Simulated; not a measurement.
# Tl, bcc: geometry optimisation

Method: DFT, PBEsol, plane waves (420 eV) with PAW, scalar-relativistic. The PAW files were generated under PBE, with cores re-solved for the functional.

k-point mesh 12×12×12, Fermi-Dirac smearing 0.1 eV, no spin polarisation. Cell and atoms relax.

Starting structure:

```xyz
1
Lattice="-1.9138 1.9138 1.9138 1.9138 -1.9138 1.9138 1.9138 1.9138 -1.9138" Properties=species:S:1:pos:R:3 pbc="T T T"
Tl    0.0000    0.0000    0.0000
```

**Question.** The pressure at the start is 0.8 GPa. By how much does the volume change?

**Answer.** From 28.04 to 28.60 Å³ per atom, 2.0 %. The final cell has a = 3.853 Å.

**Question.** How much energy does the relaxation gain?

**Answer.** 1.3 meV per atom.

Path of the relaxation (the plane waves are chosen anew near the end, which can shift the energy a little):

```csv
step,E − E(final) (meV/atom),V (Å³/atom),P (GPa),max force (eV/Å)
0,1.31,28.037,0.76,0.000
1,0.16,28.507,0.12,0.000
2,0.14,28.601,0.01,0.000
3,0.00,28.601,0.00,0.000
```

Run time: the PBEsol relaxation behind this took 14 s of wall time on 2 threads of Intel Xeon Platinum 8259CL (Skylake/Cascade Lake). The host was shared, so the time is rough. The program was a development build.
